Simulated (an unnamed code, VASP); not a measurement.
**CdTe: VASP beside the unnamed code**

```
CELL_PARAMETERS angstrom
-0.12877 3.25844 3.25844
3.25844 -0.12877 3.25844
3.25844 3.25844 -0.12877
ATOMIC_POSITIONS crystal
Cd 0.99628 0.99628 0.99628
Te 0.25372 0.25372 0.25372
```

Change from the starting cell: epitaxial_111 strain +3.3%.

Alike in both runs: task single point; functional HSE06; k mesh 4 × 4 × 4; no spin polarisation.

```csv
,VASP,unnamed code
version,VASP 6.6.1,unnamed code
potentials or method,"VASP PAW PBE potentials, release 64 (Cd, Te)","plane waves, PAW"
plane-wave cutoff (eV),520,420
occupations,"gaussian, width 0.01 eV",fixed
valence electrons in the cell,18,36
```

The unnamed code gave:

| Property | Result |
| --- | --- |
| gap on the k mesh at the Fermi level (eV) | 1.23 |
| pressure (GPa) | -1.2 |
| largest component of the traceless stress (GPa) | 0.73 |
| rms of the force components (eV/Å) | 0.010 |

Task: Estimate VASP's values.

Result: gap on the k mesh at the Fermi level (eV): 1.16; pressure (GPa): -1.2; largest component of the traceless stress (GPa): 0.73; rms of the force components (eV/Å): 0.010.

Atom by atom the forces differ by 0.000 eV/Å (rms over components). The two sets of potentials don't hold the same shells in valence. The unnamed code warned: «stress_exchange_threshold_loose».

Caveats: the PAW data sets were made with another functional, which shifts forces and pressure a little (VASP); spin-orbit coupling is left out, which moves the levels of the heavy elements.

Time and hardware:

|  | VASP | unnamed code |
| --- | --- | --- |
| wall time | not given | 20 s |
| run on | 1 core | 4 threads |
| processor | Intel Xeon Platinum 8488C (Sapphire Rapids) | not recorded |
| launch command | `mpirun -np 1 vasp_std > vasp.out` | `dft run input.yaml --threads 4 --pin off --max-ram 3686MiB --backend cpu --events-out ev --progress --plain --runs-dir out` |

Each run was timed once on a shared host, so it is rough. A time includes anything else that the run computed. The unnamed code was a development build.
